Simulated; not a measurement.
Computed with DFT PBE, scalar-relativistic, plane waves, PAW. Several structures of Ba3SbS2 were relaxed, and the powder pattern of one of them was computed from 10° to 70° in 2θ (λ = 1.5406 Å; lines under 1 % are left out).

Cu Kα1 powder pattern (kinematic, no thermal factors).
| 2θ (°) | relative intensity |
| --- | --- |
| 11.91 | 5 |
| 21.14 | 20 |
| 21.98 | 100 |
| 23.96 | 60 |
| 24.34 | 38 |
| 27.85 | 9 |
| 30.08 | 86 |
| 32.17 | 19 |
| 32.46 | 1 |
| 37.06 | 57 |
| 38.81 | 67 |
| 42.37 | 12 |
| 43.06 | 31 |
| 48.45 | 5 |
| 48.86 | 23 |
| 49.05 | 5 |
| 49.87 | 32 |
| 50.07 | 11 |
| 52.06 | 3 |
| 53.02 | 2 |
| 53.98 | 5 |
| 54.75 | 8 |
| 58.08 | 30 |
| 58.62 | 11 |
| 60.23 | 16 |
| 62.00 | 8 |
| 62.17 | 1 |
| 62.53 | 10 |
| 64.59 | 2 |
| 66.79 | 2 |
| 67.13 | 4 |
| 67.29 | 7 |
| 67.97 | 13 |
| 68.13 | 2 |

Question: Which structure gives it?
A.

```
Ba Sb S
1.0
     4.19818    0.00000    0.00000
     0.00000    4.19818    0.00000
     0.00000    0.00000   14.84487
Ba Sb S
3 1 2
Direct
  0.00000 0.00000 0.76596
  0.00000 0.00000 0.23404
  0.50000 0.50000 0.50000
  0.00000 0.00000 0.00000
  0.50000 0.50000 0.70015
  0.50000 0.50000 0.29985
```

B.

```
Ba Sb S
1.0
     8.17587    0.00000    0.00000
    -4.08794    7.08052    0.00000
     0.00000    0.00000    4.01719
Ba Sb S
3 1 2
Cartesian
  2.0440 3.5403 2.0086
  4.0879 0.0000 2.0086
  -2.0440 3.5403 2.0086
  0.0000 0.0000 0.0000
  4.0879 2.3602 0.0000
  0.0000 4.7203 0.0000
```

C.

```
Ba Sb S
1.0
     2.24278    1.29487   12.45058
    -2.24278    1.29487   12.45058
     0.00000   -2.58974   12.45058
Ba Sb S
3 1 2
Direct
  0.73230 0.73230 0.73230
  0.26770 0.26770 0.26770
  0.50000 0.50000 0.50000
  0.00000 0.00000 0.00000
  0.11639 0.11639 0.11639
  0.88360 0.88360 0.88360
```

Answer: A. Its strongest line, at 2θ = 21.98°, has d = λ/(2 sin θ) = 4.040 Å and is the (1 0 1) reflection of the conventional P4/mmm cell with a = 4.198 Å, c = 14.845 Å. The others have their strongest lines at 25.1° (B); 24.8° (C).

The cells needn't be stable.
